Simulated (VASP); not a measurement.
The system is Ti2Sn.

```xyz
6
Lattice="0.0000 3.9091 3.9091 3.9091 0.0000 3.9091 3.9091 3.9091 0.0000" Properties=species:S:1:pos:R:3 pbc="T T T"
Ti    4.8864    4.8864    4.8864
Ti    4.8864    2.9319    2.9319
Ti    2.9319    4.8864    2.9319
Ti    2.9319    2.9319    4.8864
Sn    0.0000    0.0000    0.0000
Sn    1.9546    1.9546    1.9546
```

The cell was built by a generator and needn't be a form met in nature.

- Program: VASP 6.6.1
- Task: relaxation of cell and atoms
- Functional: PBE
- Potentials or basis: VASP PAW PBE potentials, release 64 (Ti_sv, Sn_d)
- Cutoff: 520 eV
- k mesh: 4 × 4 × 4
- Occupations: gaussian, width 0.15 eV
- Spin: no spin polarisation

At the start: pressure -3.1 GPa; volume 19.91 Å³/atom.

Q: Where does the relaxation end?

A: Over 3 steps the energy falls by 6.9 meV/atom and the volume is 19.21 Å³/atom (-3.5 %); space group Fd-3m (No. 227, to 0.05 Å).

The path:
```
step  energy change (eV)  largest force (eV/Å)  pressure (GPa)  volume (Å³)
   1              0.0000                0.0000           -3.14       119.47
   2             -0.0270                0.0000            2.15       112.85
   3             -0.0413                0.0000           -0.19       115.27
```

Final structure:
```xyz
6
Lattice="0.0000 3.8627 3.8627 3.8627 0.0000 3.8627 3.8627 3.8627 0.0000" Properties=species:S:1:pos:R:3 pbc="T T T"
Ti    4.8284    4.8284    4.8284
Ti    4.8284    2.8970    2.8970
Ti    2.8970    4.8284    2.8970
Ti    2.8970    2.8970    4.8284
Sn    0.0000    0.0000    0.0000
Sn    1.9314    1.9314    1.9314
```

Cost: the PBE cell relaxation behind this (6 atoms in its input) needed 58 s of wall time on one MPI rank of Intel Xeon 6975P-C (Granite Rapids). Command: `mpirun -np 1 vasp_std > vasp.out`. The host was shared with other jobs, which can slow a run.
